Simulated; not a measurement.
# ThSi2 (MoSi2 type): other levels of theory at one geometry

One table from this session's results is given with a row withheld; the runs are named, their logs left out.

Method: DFT at several levels, plane waves, PAW.

1 further run of the same task is left out (it didn't finish).

### Starting point

The structure is tetragonal, space group I4/mmm (No. 139). The conventional cell has a = 3.449 Å, b = 3.449 Å, c = 10.316 Å, α = 90.00°, β = 90.00°, γ = 90.00°. Th (site symmetry 4/mmm) is surrounded by 10 Si at 3.05 to 3.23 Å and 4 Th at 3.45 Å. Around Si (site symmetry 4mm) lie 4 Si at 2.61 Å and 5 Th at 3.05 to 3.23 Å.

As a file:

```
CELL_PARAMETERS angstrom
-1.72465 1.72465 5.15810
1.72465 -1.72465 5.15810
1.72465 1.72465 -5.15810
ATOMIC_POSITIONS crystal
Th 0.00000 0.00000 0.00000
Si 0.29531 0.29531 0.00000
Si 0.70469 0.70469 0.00000
```

This cell comes from an earlier session at PBE: 20.456 Å³/atom at 0.00 GPa, on a 14×14×14 mesh, metallic.

Levels to run: PBE+SOC; r²SCAN; PBEsol; LDA. Hardware: 2 threads of Arm Neoverse V1, shared host.

The first run:

input.yaml

```yaml
crystal:
  lattice:
    - [-1.7246478224, 1.7246478224, 5.1581035802]
    - [1.7246478224, -1.7246478224, 5.1581035802]
    - [1.7246478224, 1.7246478224, -5.1581035802]
  atoms:
    - { symbol: Th, position: [0.0, 0.0, 0.0] }
    - { symbol: Si, position: [0.2953082382, 0.2953082382, 0.0] }
    - { symbol: Si, position: [0.7046917618, 0.7046917618, 0.0] }
basis:
  ecutwfc: 420
  ecutrho_ratio: 4
kpoints:
  mp_grid: { grid: [14, 14, 14] }
hamiltonian:
  xc: pbe
scf:
  occupations: { method: gaussian, width: 0.05 }
output:
  forces: true
  stress: true
  eigenvalues: true
  populations: true
  hubbard: { sites: [{ species: Th, l: f }] }
  dos: { projected: true, de: 0.02 }
  write_density: true
  write_potential: true
  elf: true
  volumetric_format: npy
magnetization:
  noncollinear: true
  spin_orbit: true
```

Command:

```sh
dft run input.yaml --threads 2 --pin off --max-ram 3072MiB --backend cpu --events-out ev --progress --plain --runs-dir out
```

Steps of the session up to this table: PBE+SOC; r²SCAN; PBEsol; LDA.

One of the session's tables, all rows but one given; the rest of the session is left out.

```
  level  pressure (GPa)
    PBE             0.0
    LDA            -4.6
 PBEsol               ?
PBE+SOC            -0.1
 r²SCAN             0.3
```

Q: Estimate the row for PBEsol from the others.

As computed: pressure (GPa): -3.1. In the column «pressure (GPa)» it lies between LDA (-4.6) and PBE+SOC (-0.1).

The pressure runs from -4.6 GPa (LDA) to 0.3 GPa (r²SCAN); a negative pressure means that level wants a smaller cell, a positive one a larger cell. Total energies of different levels have different zeros and can't be compared.

Wall-clock times with 3 atoms in the input: PBEsol single point, 8.3 s; LDA single point, 8.5 s; r2SCAN single point, 24 s; PBE single point, 46 s; PBE single point with spin-orbit coupling, 79 s. They ran on 2 threads of Arm Neoverse V1. This isn't a like-for-like benchmark. The machines were shared, so the times are rough. The program was a development build.
